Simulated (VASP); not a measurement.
**BaF2 in VASP 6.6.1, single-point calculation**

INCAR

```
EDIFF = 1E-7
ENCUT = 520
LWAVE = .FALSE.
ISIF = 2
IBRION = -1
LCHARG = .FALSE.
LASPH = .TRUE.
ISMEAR = -1
PREC = Accurate
LREAL = .FALSE.
NELM = 77
GGA = PE
SIGMA = 0.02
NSW = 0
NBANDS = 19
```

KPOINTS

```
KPOINTS created by Atomic Simulation Environment
0
Gamma
4 4 4
0 0 0
```

POSCAR

```
Ba F
 1.0000000000000000
    -0.0000000000000000    5.8527899999999997    5.8527899999999997
     5.8527899999999997    0.0000000000000000    5.8527899999999997
     5.8527899999999997    5.8527899999999997   -0.0000000000000000
 Ba  F
   1   2
Cartesian
  0.0000000000000000 -0.0000000000000000  0.0000000000000000
  2.9263949999999994  2.9263949999999999  2.9263950000000003
  8.7791850000000018  8.7791850000000018  8.7791850000000036
```

The recommended PBE PAW datasets give the neutral cell 24 valence electrons.

Command

```
mpirun -np 1 vasp_std
```

Problem. How does this run end, and what does it give?

Solution. It converged. Results: gap between bands v and c on the k mesh 0.84 eV; least direct gap on the k mesh 0.85 eV; pressure -1.8 GPa. Band v is the last that the valence electrons fill when counted band by band, and c is the next.

OSZICAR

```
N       E                     dE             d eps       ncg     rms          rms(c)
DAV:   1     0.177957095357E+03    0.17796E+03   -0.82637E+03   352   0.879E+02
DAV:   2     0.869939014808E+01   -0.16926E+03   -0.16425E+03   501   0.195E+02
DAV:   3    -0.154488871148E+02   -0.24148E+02   -0.24072E+02   336   0.805E+01
DAV:   4    -0.159555134049E+02   -0.50663E+00   -0.50546E+00   458   0.110E+01
DAV:   5    -0.159610341750E+02   -0.55208E-02   -0.55202E-02   421   0.103E+00    0.109E+01
DAV:   6    -0.978119219738E+01    0.61798E+01   -0.21100E+01   310   0.212E+01    0.437E+00
DAV:   7    -0.876233563782E+01    0.10189E+01   -0.11837E+00   444   0.501E+00    0.290E+00
DAV:   8    -0.792960566278E+01    0.83273E+00   -0.93030E-01   380   0.712E+00    0.811E-01
DAV:   9    -0.800592158817E+01   -0.76316E-01   -0.86628E-02   435   0.114E+00    0.592E-01
DAV:  10    -0.806551038853E+01   -0.59589E-01   -0.26611E-01   336   0.173E+00    0.126E+00
...
DAV:  15    -0.802598922634E+01    0.12490E-02   -0.19253E-03   328   0.157E-01    0.135E-01
DAV:  16    -0.802593040434E+01    0.58822E-04   -0.29293E-03   368   0.147E-01    0.743E-02
DAV:  17    -0.802587760877E+01    0.52796E-04   -0.13192E-04   345   0.411E-02    0.434E-02
DAV:  18    -0.802583926486E+01    0.38344E-04   -0.14411E-04   393   0.327E-02    0.302E-03
DAV:  19    -0.802584401577E+01   -0.47509E-05   -0.16645E-05   330   0.139E-02    0.126E-02
DAV:  20    -0.802584086937E+01    0.31464E-05   -0.51361E-06   396   0.714E-03    0.371E-03
DAV:  21    -0.802584090375E+01   -0.34382E-07   -0.27394E-06   395   0.484E-03    0.262E-03
DAV:  22    -0.802584078735E+01    0.11640E-06   -0.18466E-07   232   0.167E-03    0.122E-03
DAV:  23    -0.802584074420E+01    0.43159E-07   -0.14198E-07   192   0.123E-03
   1 F= -.80258407E+01 E0= -.80258407E+01  d E =-.523411E-09
```

Standard output (part)

```
POSCAR found type information on POSCAR BaF
 POSCAR found :  2 types and       3 ions
 LDA part: xc-table for (Slater+PW92), standard interpolation
 POSCAR, INCAR and KPOINTS ok, starting setup
 WAVECAR not read
 entering main loop
```

These settings aren't sound, so the numbers aren't properties of the crystal.

The fault: cell typed in bohr.

On sound settings PBE gives a gap of 6.77 eV on its mesh and a pressure of 2.5 GPa for the intended cell.

Timing: the VASP run behind this (3 atoms in its input) took 1.9 min on one MPI rank of Intel Xeon Platinum 8488C. The host was shared with other jobs.
